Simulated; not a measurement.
This BN structure is the end of a relaxation. The cell was found from a structure generator's guess, not taken from experiment.

The calculation used DFT PBE, scalar-relativistic, plane waves, PAW. Cutoff 420 eV, Γ-centred mesh, Gaussian smearing, no spin polarisation.

```
B N
1.0
     4.44019    0.00000    0.00000
     0.00000    4.44019    0.00000
     0.00000    0.00000    4.44019
B N
6 6
Cartesian
  2.2201 0.0000 3.3301
  3.3301 2.2201 0.0000
  0.0000 3.3301 2.2201
  2.2201 0.0000 1.1100
  1.1100 2.2201 0.0000
  0.0000 1.1100 2.2201
  0.0000 2.2201 3.3301
  3.3301 0.0000 2.2201
  2.2201 3.3301 0.0000
  0.0000 2.2201 1.1100
  1.1100 0.0000 2.2201
  2.2201 1.1100 0.0000
```

Energies over the elements count from the elements' standard structures at the same level (N₂ as a molecule), with no fitted energy shifts.

Task: Find its symmetry and describe it.

Result: Pm-3n (No. 223). Conventional cell: a = 4.440 Å. B has 4 N at 1.57 Å; around N lie 4 B at 1.57 Å.

Task: What is its formation energy per atom?

Result: −0.917 eV/atom.

Task: Is it a metal?

Result: No, the gap on the 6×6×6 mesh is 4.63 eV.

Task: From what recipe could a structure generator have reached it?

Result: One such recipe: 4-connected net, two elements alternating (Pm-3n, No. 223). Other recipes can lead to the same cell.

The last run used a 6×6×6 mesh for its 12-atom cell and Gaussian smearing of 0.02 eV. Kohn–Sham gaps at this level usually fall short of measured ones. Symmetry constrained the relaxation, so the result can be a saddle point. Another cell of BN relaxed alike, in Pnma, lies 63 meV/atom lower, so this cell isn't the stable form at this level.

Wall times, where recorded: PBE single point (12 atoms), 2 s; PBE cell relaxation (3 runs, 8 to 12 atoms), 15 to 39 s each. They ran on one thread of Arm Neoverse V1. Launch command: `dft run input.yaml --threads 1 --pin off --max-ram 2560MiB --backend cpu --events-out ev --progress --plain --runs-dir out`. Each time covers all that its run computed. The hosts were shared, and the program was a development build.
